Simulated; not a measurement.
# H-CC-F chair monolayer in a perpendicular field

Wanted: the out-of-plane response of the H-CC-F chair monolayer. A positive field points along +c.

Method: plane-wave DFT, PBE-D3(BJ), built-in PAW (set soft_1); PAW set soft_1.

**1. The starting structure**

The cell holds 4 atoms: 1 F, 2 C and 1 H. Its edges and angles: a = 2.508 Å, b = 2.508 Å, c = 36.807 Å, α = 90.0°, β = 90.0°, γ = 120.0°. Vacuum lies along c.

**2. Relaxing the slab**

The starting cell is a guess, so the in-plane lattice and the atoms are relaxed first, with the slab cut off from its images along the normal.

Input file input.yaml:

```yaml
crystal:
  lattice:
    - [2.508, 0.0, 0.0]
    - [-1.254, 2.1719917127, 0.0]
    - [0.0, 0.0, 36.8066666657]
  atoms:
    - { symbol: F, position: [0.6666666667, 0.3333333333, 0.4605143996] }
    - { symbol: C, position: [0.6666666667, 0.3333333333, 0.4966491578] }
    - { symbol: C, position: [0.3333333333, 0.6666666667, 0.5104147799] }
    - { symbol: H, position: [0.3333333333, 0.6666666667, 0.5394856004] }
  periodic: [true, true, false]
kpoints:
  mp_grid: { grid: [18, 18, 1] }
hamiltonian:
  xc: pbe
  dispersion: d3bj
  pseudopotentials: { kind: paw, paw: { folder: soft_1 } }
scf:
  occupations: { method: fermi_dirac, width: 0.05 }
  convergence: { dr2_threshold: 1.0e-09 }
relax:
  f_tol: 0.004
  max_steps: 90
  cell: {}
output:
  write_potential: true
  write_density: true
  volumetric_format: npy
```

On the command line:

```sh
> dft run input.yaml --threads 2 --pin off --max-ram 3072MiB --backend cpu --events-out ev --progress --plain --runs-dir out
```

Numbers of over 12 decimals in the logs are rounded to 6 here.

Output:

```text
Warning: relax.cell: scf.convergence.dr2_threshold = 1e-9 eV is looser than the 2.40121918001e-10 eV advised for a relaxation that steers and ends on the stress (1e-10 eV for each atom of the cell: 4, times the square of relax.cell.stress_2d_tol = 0.05 N/m over 12.9 Å (the atoms' height at the walk's start and 5 Å past either face), 3.874e-2 GPa, over a crystal's default 0.05). What an SCF threshold leaves in a stress goes as its square root, and in the free energy as the threshold itself, and one threshold admits the most on a small cell: [figures from the program's tests cut] Set scf.convergence.dr2_threshold to 2.40121918001e-10 eV or tighter. [rest of the remark cut]
Engine: dft, aarch64-unknown-linux-gnu
Pseudopotentials: kind: paw
Pseudopotential: F, paw, valence charge 7, recommended cutoff 420 eV (normal), soft_1/F.paw
Pseudopotential: C, paw, valence charge 4, recommended cutoff 420 eV (normal), soft_1/C.paw
Pseudopotential: H, paw, valence charge 1, recommended cutoff 420 eV (normal), soft_1/H.paw
Functional definition: PBE
  parameter kappa = 0.804
  parameter beta = 0.066725
  exchange = pbe_x(kappa = kappa, mu = beta*pi^2/3)
  correlation = pbe_c(beta = beta)
Crystal: 4 atoms, lattice volume = 200.499 Å³
Basis set: ecut = 420 eV, 3945 PW (Γ), exchange–correlation on 36×36×500 points (8 copies of the dense FFT grid, shifted against one another)
Bands: 12, of which v1, the nominal top of the filled ones, is band 8 counted from 1 (7 counted from 0)
Symmetry: 6 space group operations
Space group: P3m1 (ITA 156), of the structure as read, at distance tolerance 5.9e-5 Å
k-points: 37 of 324 (time reversal used)
Non-local potential: F, projectors of the file, l = 0: 2, l = 1: 2, l = 2: 1
Non-local potential: C, projectors of the file, l = 0: 2, l = 1: 2, l = 2: 1
Non-local potential: H, projectors of the file, l = 0: 2, l = 1: 1
PAW form: soft (Blöchl's): semilocal exchange-correlation on the pseudo side does not see the compensation charge
PAW one-centre angular grid: F, 110 points (default); XC on 64 Gauss nodes
PAW one-centre angular grid: C, 110 points (default); XC on 64 Gauss nodes
PAW one-centre angular grid: H, 110 points (default); XC on 64 Gauss nodes
Initial density: superposition of atomic densities (neutral atoms: chi_scale 0, normalization atom)
Initial wavefunctions: pseudopotential atomic-orbital guess
Functional: x = pbe(κ = 0.804, μ = 0.219515), c = pbe(β = 0.066725)
SCF iter   1: F=—  HF=-1326.889075 eV  |F-HF|=—  |Δ(HF+E_count)|=         —  Δρ=5.32e-2  dr2=4.40e0  ethr=3.10e-3  ⟨swp⟩=11.4  Hψ=4523  notcnv=0
preconditioner: auto → Resta (q_TF=auto, 1.790 Å⁻¹)  ε∞=1.3  [insulator: Δε(μ)=5.997 eV  Ē_g=18.794 eV  σ=0.050 eV  W_gap=1.00  n_scr=20 (ndim 8)  ℏωp=10.5 eV  f_vac=0.831  D(μ)=0.00/eV (n_scr^D=0)  ε∞_Penn≈1.3  vacuum switching on, ρ_ref=2.6e-2 e/Å³]
SCF iter   2: F=—  HF=-1325.492044 eV  |F-HF|=—  |Δ(HF+E_count)|=    1.40e0  Δρ=2.33e-2  dr2=5.49e-1  ethr=3.10e-3  ⟨swp⟩=5.6  Hψ=1643  notcnv=0  defer=1
SCF iter   3: F=—  HF=-1325.399905 eV  |F-HF|=—  |Δ(HF+E_count)|=   9.21e-2  Δρ=9.33e-3  dr2=2.01e-1  ethr=3.10e-3  ⟨swp⟩=3.8  Hψ=1084  notcnv=0
SCF iter   4: F=—  HF=-1325.368219 eV  |F-HF|=—  |Δ(HF+E_count)|=   3.17e-2  Δρ=4.47e-3  dr2=4.45e-2  ethr=1.26e-3  ⟨swp⟩=5.3  Hψ=1319  notcnv=0  defer=1
SCF iter   5: F=—  HF=-1325.360113 eV  |F-HF|=—  |Δ(HF+E_count)|=   8.11e-3  Δρ=1.24e-3  dr2=1.11e-3  ethr=2.78e-4  ⟨swp⟩=4.5  Hψ=1064  notcnv=0
SCF iter   6: F=—  HF=-1325.360379 eV  |F-HF|=—  |Δ(HF+E_count)|=   2.66e-4  Δρ=3.33e-4  dr2=1.07e-4  ethr=6.94e-6  ⟨swp⟩=3.1  Hψ=957  notcnv=0
SCF iter   7: F=—  HF=-1325.360420 eV  |F-HF|=—  |Δ(HF+E_count)|=   4.05e-5  Δρ=9.34e-5  dr2=6.20e-6  ethr=6.70e-7  ⟨swp⟩=2.8  Hψ=840  notcnv=0
SCF iter   8: F=—  HF=-1325.360475 eV  |F-HF|=—  |Δ(HF+E_count)|=   5.59e-5  Δρ=1.76e-5  dr2=2.70e-7  ethr=3.88e-8  ⟨swp⟩=2.8  Hψ=881  notcnv=0
SCF iter   9: F=—  HF=-1325.360433 eV  |F-HF|=—  |Δ(HF+E_count)|=   4.26e-5  Δρ=2.99e-6  dr2=1.12e-8  ethr=1.69e-9  ⟨swp⟩=2.7  Hψ=861  notcnv=0
SCF iter  10: F=-1325.360433 eV  HF=-1325.360433 eV  |F-HF|=1.13e-10  |Δ(HF+E_count)|=   1.09e-8  Δρ=4.34e-7  dr2=3.32e-10  ethr=6.25e-12  ⟨swp⟩=11.0  Hψ=3283  notcnv=0
SCF 1 converged in 10 iterations: F = -1325.360433 eV  dr2 = 3.32e-10
  greatest PAW one-centre occupation: 0.934 electrons in one spin orbital (limit 2), on the F atom at site 0 (counted from 0), in its partial waves of l = 0
relax step   1: F+E_penalty+E_count = -1325.36043291 eV  Δ(F+E_penalty+E_count) = +0.000e0 eV  max|allowed force component| = 2.029e0 eV/Å  Δτ_max = 0.0000 Å  P = +6.695 N/m  Ω = 200.499 Å³  fix = [c, alpha, beta]  reactions: c +0.000 N/m  (10 SCF iters, accepted)
Crystal: 4 atoms, lattice volume = 206.831 Å³
Basis set: ecut = 420 eV, 4113 PW (Γ), exchange–correlation on 36×36×500 points (8 copies of the dense FFT grid, shifted against one another)
Initial density: handed on by an earlier stage of this run
Initial wavefunctions: those handed on with the density
iter 1 solved again at ethr=1.83e-4 eV; its pass at ethr=3.10e-3 eV (dr2=2.93e-2 eV) is discarded
SCF iter   1: F=—  HF=-1325.458154 eV  |F-HF|=—  |Δ(HF+E_count)|=         —  Δρ=3.20e-3  dr2=3.13e-2  ethr=1.83e-4  ⟨swp⟩=2.1  Hψ=4516  notcnv=0
preconditioner: auto → Resta (q_TF=auto, 1.781 Å⁻¹)  ε∞=1.4  [insulator: Δε(μ)=2.310 eV  Ē_g=15.876 eV  σ=0.050 eV  W_gap=1.00  n_scr=20 (ndim 8)  ℏωp=10.3 eV  f_vac=0.845  D(μ)=0.00/eV (n_scr^D=0)  ε∞_Penn≈1.4  vacuum switching on, ρ_ref=1.8e-2 e/Å³]
SCF iter   2: F=—  HF=-1325.449127 eV  |F-HF|=—  |Δ(HF+E_count)|=   9.03e-3  Δρ=1.75e-3  dr2=4.87e-3  ethr=1.83e-4  ⟨swp⟩=2.7  Hψ=893  notcnv=0
SCF iter   3: F=—  HF=-1325.448574 eV  |F-HF|=—  |Δ(HF+E_count)|=   5.54e-4  Δρ=8.28e-4  dr2=1.74e-3  ethr=3.04e-5  ⟨swp⟩=3.4  Hψ=1056  notcnv=0
SCF iter   4: F=—  HF=-1325.448267 eV  |F-HF|=—  |Δ(HF+E_count)|=   3.06e-4  Δρ=2.82e-4  dr2=9.09e-5  ethr=1.09e-5  ⟨swp⟩=2.8  Hψ=839  notcnv=0
SCF iter   5: F=—  HF=-1325.448325 eV  |F-HF|=—  |Δ(HF+E_count)|=   5.79e-5  Δρ=7.22e-5  dr2=4.61e-6  ethr=5.68e-7  ⟨swp⟩=2.8  Hψ=849  notcnv=0
SCF iter   6: F=—  HF=-1325.448329 eV  |F-HF|=—  |Δ(HF+E_count)|=   3.52e-6  Δρ=1.64e-5  dr2=1.99e-7  ethr=2.88e-8  ⟨swp⟩=2.9  Hψ=907  notcnv=0
SCF iter   7: F=—  HF=-1325.448285 eV  |F-HF|=—  |Δ(HF+E_count)|=   4.42e-5  Δρ=4.66e-6  dr2=3.00e-8  ethr=1.24e-9  ⟨swp⟩=2.5  Hψ=814  notcnv=0
SCF iter   8: F=—  HF=-1325.448285 eV  |F-HF|=—  |Δ(HF+E_count)|=   1.09e-8  Δρ=1.44e-6  dr2=2.27e-9  ethr=1.87e-10  ⟨swp⟩=2.8  Hψ=879  notcnv=0
[...]
relax step   4: F+E_penalty+E_count = -1325.46387463 eV  Δ(F+E_penalty+E_count) = -3.872e-4 eV  max|allowed force component| = 1.550e-2 eV/Å  Δτ_max = 0.0040 Å  P = -0.082 N/m  Ω = 209.649 Å³  energy of the carried Pulay correction = -4.743e-3 eV  fix = [c, alpha, beta]  reactions: c -0.000 N/m  (7 SCF iters, accepted)
[...]
relax step   5: F+E_penalty+E_count = -1325.46394702 eV  Δ(F+E_penalty+E_count) = -7.239e-5 eV  max|allowed force component| = 2.475e-3 eV/Å  Δτ_max = 0.0003 Å  P = -0.010 N/m  Ω = 209.534 Å³  energy of the carried Pulay correction = -4.685e-3 eV  fix = [c, alpha, beta]  reactions: c -0.000 N/m  (6 SCF iters, accepted)
[...]
relax step   6: F+E_penalty+E_count = -1325.47036357 eV  Δ(F+E_penalty+E_count) = -6.417e-3 eV  max|allowed force component| = 2.341e-3 eV/Å  Δτ_max = 0.0000 Å  P = +0.235 N/m  Ω = 209.534 Å³  fix = [c, alpha, beta]  reactions: c +0.000 N/m  stress off target by 2.35e-1 N/m on what of the cell is left free  SCF on the basis re-selected at this cell (its energy is not comparable with the rows above)  (8 SCF iters)
[...]
relax step   7: F+E_penalty+E_count = -1325.47027247 eV  Δ(F+E_penalty+E_count) = +9.109e-5 eV  max|allowed force component| = 1.152e-2 eV/Å  Δτ_max = 0.0002 Å  P = +0.032 N/m  Ω = 209.846 Å³  energy of the carried Pulay correction = -1.599e-4 eV  fix = [c, alpha, beta]  reactions: c +0.000 N/m  (6 SCF iters, accepted)
[...]
relax step   8: F+E_penalty+E_count = -1325.47025172 eV  Δ(F+E_penalty+E_count) = +2.075e-5 eV  max|allowed force component| = 1.411e-4 eV/Å  Δτ_max = 0.0002 Å  P = +0.001 N/m  Ω = 209.892 Å³  energy of the carried Pulay correction = -1.832e-4 eV  fix = [c, alpha, beta]  reactions: c +0.000 N/m  (5 SCF iters, accepted)
iter 1 solved again at ethr=3.86e-7 eV; its pass at ethr=3.10e-3 eV (dr2=6.18e-5 eV) is discarded
SCF iter   1: F=—  HF=-1325.470305 eV  |F-HF|=—  |Δ(HF+E_count)|=         —  Δρ=1.59e-5  dr2=1.88e-8  ethr=3.86e-7  ⟨swp⟩=5.0  Hψ=5936  notcnv=0
eigensolver tolerance schedule: the retry pair's looser diagonalisation over-reported the residual by 3290.04 of it (diagonalisation noise at 0.70 of the residual, at the tolerance the schedule requests for it); recorded, not acted on — ethr = c·dr2/N_el stays at c = 1.0e-1
preconditioner: auto → Resta (q_TF=auto, 1.777 Å⁻¹)  ε∞=1.4  [insulator: Δε(μ)=2.597 eV  Ē_g=15.731 eV  σ=0.050 eV  W_gap=1.00  n_scr=20 (ndim 8)  ℏωp=10.3 eV  f_vac=0.843  D(μ)=0.00/eV (n_scr^D=0)  ε∞_Penn≈1.4  vacuum switching on, ρ_ref=1.8e-2 e/Å³]
SCF iter   2: F=—  HF=-1325.470361 eV  |F-HF|=—  |Δ(HF+E_count)|=   5.55e-5  Δρ=7.85e-6  dr2=4.33e-9  ethr=1.17e-10  ⟨swp⟩=4.2  Hψ=1254  notcnv=0
iter 3 met the thresholds in force, and the SCF goes on: an eigenvalue changes by 47.89 meV, over its tolerance of 1.14 meV (output.eigenvalues, Limitations)
SCF iter   3: F=-1325.470426 eV  HF=-1325.470422 eV  |F-HF|=4.06e-6  |Δ(HF+E_count)|=   6.11e-5  Δρ=1.18e-6  dr2=7.47e-10  ethr=6.25e-12  ⟨swp⟩=19.0  Hψ=4641  notcnv=0
iter 4 met the thresholds in force, and the SCF goes on: an eigenvalue changes by 6.63 meV, over its tolerance of 1.07 meV (output.eigenvalues, Limitations)
SCF iter   4: F=-1325.470426 eV  HF=-1325.470426 eV  |F-HF|=3.12e-7  |Δ(HF+E_count)|=   3.74e-6  Δρ=2.68e-7  dr2=9.19e-11  ethr=4.67e-12  ⟨swp⟩=11.4  Hψ=3752  notcnv=0
Mixer restart at iter 4: flushing history
SCF iter   5: F=-1325.470426 eV  HF=-1325.470426 eV  |F-HF|=8.05e-10  |Δ(HF+E_count)|=   3.12e-7  Δρ=5.27e-7  dr2=8.60e-10  ethr=1.00e-12  ⟨swp⟩=9.9  Hψ=3554  notcnv=0
SCF 9 converged in 5 iterations: F = -1325.470426 eV  dr2 = 8.60e-10
relax step   9: F+E_penalty+E_count = -1325.47042593 eV  Δ(F+E_penalty+E_count) = -1.742e-4 eV  max|allowed force component| = 1.145e-4 eV/Å  Δτ_max = 0.0000 Å  P = +0.003 N/m  Ω = 209.892 Å³  fix = [c, alpha, beta]  reactions: c +0.000 N/m  stress off target by 3.31e-3 N/m on what of the cell is left free  SCF on the basis re-selected at this cell (its energy is not comparable with the rows above)  (5 SCF iters)
basis re-selected at this cell: Δ(F+E_penalty+E_count) = -1.742e-4 eV, ΔP = +0.003 N/m vs the last step (what re-selecting the basis moved, of the pressure what is left beyond the Pulay correction that the steps carried, after the strain that the cell walked since its last selection, with what the two solves' SCF thresholds leave and, on support functions, any second-order correction that the steps lacked; it is no m [...]
WARN: The output density's exchange-correlation potential varies sharply where the density is thin. Do not read a vacuum level from v_tot or v_xc, or from such a field of the output density. On a cell that repeats whose density bears no net charge and no dipole along the vacuum's axis use v_es (v_loc + v_h of the components); under efield.dipole_correction with no amplitude use v_es + v_field, which holds any externa [...]
SCF converged after 5 iterations
an eigenvalue changed by more than its tolerance at an iteration that met the thresholds in force, so the SCF went on 2 times, its first undamped step at iteration 4: the last check found none over its tolerance
Free energy (F): -1325.470426 eV
Harris-Foulkes:  -1325.470426 eV  (|F-HF|=8.05e-10)
Internal energy: -1325.470426 eV  (E = F + TS)
E sigma→0 (E₀):  -1325.470426 eV
Fermi energy:    -4.682763 eV
--- Per-component energies (eV) ---
  E_band       = -234.773184
  E_kinetic    = 387.790950
  E_local      = -33356.964718  (includes V_loc(G=0)·N_el)
  E_nonlocal   = 133.641249
  E_hartree    = 16457.726321
  E_xc         = -179.818887
  E_vxc        = -226.063562  (∫ρ·V_xc dr)
  E_paw        = -405.171985  (= ΣΔE_a)
  E_vpaw       = -88.628301  (= ΣTr[D̂ρ^β])
  E_aug_tail   = -0.000380  (compensation charges beyond the density's cutoff)
  E_ewald      = 15637.605676
  E_disp       = -0.278652  (pairwise vdW)
  E_smearing   = -0.000000  (= −TS)
  E_closure    = -0.000000  (closes the sum)
  Σ components = -1325.470426   (vs F -1325.470426, Δ=0.00e0)
--- Forces (eV/Å), atoms counted from 1 ---
  atom   1  F     -0.00000000    -0.00000000     0.00003668
  atom   2  C     -0.00000000     0.00000000    -0.00010017
  atom   3  C      0.00000000    -0.00000000    -0.00005094
  atom   4  H      0.00000000     0.00000000     0.00011446
  max |Σ_I F_I| component: 2.28e-8 eV/Å
--- 2D stress c σ (N/m, compression-positive) ---
        0.003310      -0.000000      -0.000000
       -0.000000       0.003310       0.000000
       -0.000000       0.000000       0.000000
  P = ½ c Tr σ = 0.0033 N/m
--- Band table (eV; the first three rows and the last of 37) ---
  k-point 0: bands = [... 4 lower, -9.0748, -9.0748, -5.9931, -5.9931, -3.3941 (-3.3941°), -2.2536, -1.6863, -0.8621]
  k-point 1: bands = [... 4 lower, -9.2334, -9.1369, -6.2397, -6.0845, -3.3014 (-3.3014°), -2.1591, -1.5896, -0.7595]
  k-point 2: bands = [... 4 lower, -9.6669, -9.3165, -6.8357, -6.3164, -3.0350 (-3.0350°), -1.8772, -1.3055, -0.4678]
  k-point 36: bands = [... 4 lower, -12.0652, -11.9267, -9.3369, -8.4538, 2.0743, 2.4630, 4.0489, 6.1260]
  ° read free of the cell's end (the report's vacuum.weakly_bound_levels)
--- Relaxed structure (7 steps of the walk, 7 accepted, 2 SCFs on fresh bases) ---
  F+E_penalty+E_count = -1325.47042593 eV   max|allowed force component| = 1.145e-4 eV/Å   (the final SCF, on the basis selected at the relaxed cell)
  cell:  # Å, volume = 209.8915 Å³
    - [2.566072, 0.0, 0]
    - [-1.283036, 2.222284, 0]
    - [0, 0, 36.8066666657]
  atoms:
    - { symbol: F, position: [0.666667, 0.333333, 0.459794] }
    - { symbol: C, position: [0.666667, 0.333333, 0.497139] }
    - { symbol: C, position: [0.333333, 0.666667, 0.510060] }
    - { symbol: H, position: [0.333333, 0.666667, 0.540071] }
```

It took 49 s on 2 threads of Arm Neoverse V1, shared host; peak memory 0.44 GiB.

The steps of the relaxation:

```csv
step,energy less that of the first step (eV),largest force component (eV/Å),volume (Å³)
1,0.0000,2.0286,200.50
2,-0.0879,0.9156,206.83
3,-0.1031,0.1749,209.18
4,-0.1034,0.0155,209.65
5,-0.1035,0.0025,209.53
6*,-0.1099,0.0023,209.53
7,-0.1098,0.0115,209.85
8,-0.1098,0.0001,209.89
9*,-0.1100,0.0001,209.89
```

Relaxation steps marked * repeat the geometry before them on a plane-wave basis chosen anew for their cell, so energy and pressure can jump there.

The run keeps the 6 symmetry operations that it works with, so distortions that break them were not tested.

```csv
cell as run,before,after,change
a (Å),2.508,2.566,+2.3 %
b (Å),2.508,2.566,+2.3 %
```

The atoms that moved most (Å, along periodic axes as changes of fractional coordinates times the final cell, across vacuum about the mean position):

```csv
atom,dx,dy,dz,length
F1,0.000,0.000,-0.027,0.027
H4,0.000,0.000,0.022,0.022
C2,0.000,0.000,0.018,0.018
C3,0.000,0.000,-0.013,0.013
```

The relaxed structure:

```xyz
4
Lattice="2.5661 0.0000 0.0000 -1.2830 2.2223 0.0000 0.0000 0.0000 36.8067" Properties=species:S:1:pos:R:3
F     1.2830    0.7408   16.9235
C     1.2830    0.7408   18.2980
C     0.0000    1.4815   18.7736
H     0.0000    1.4815   19.8782
```

Numbers from this step:

```yaml
gap_on_the_k_mesh: 2.599 eV
```

The lattice constant a goes from 2.508 to 2.566 Å.

[end of part 1 of 2]

[Logs are printed without paths, hosts, clocks, repeated set-up lines and the standing remarks that a program may print on its own settings, such as how far it seeks lower states.]

[Hosts, paths, dates, database ids (printed as entryN), source tags and the programs' standing remarks are cut or masked in the printed files.]

[Maps of the electrostatic potential energy from the program leave out the sawtooth potential of an applied field or a dipole correction, so their vacuum need not be flat; planar profiles and work functions include it.]
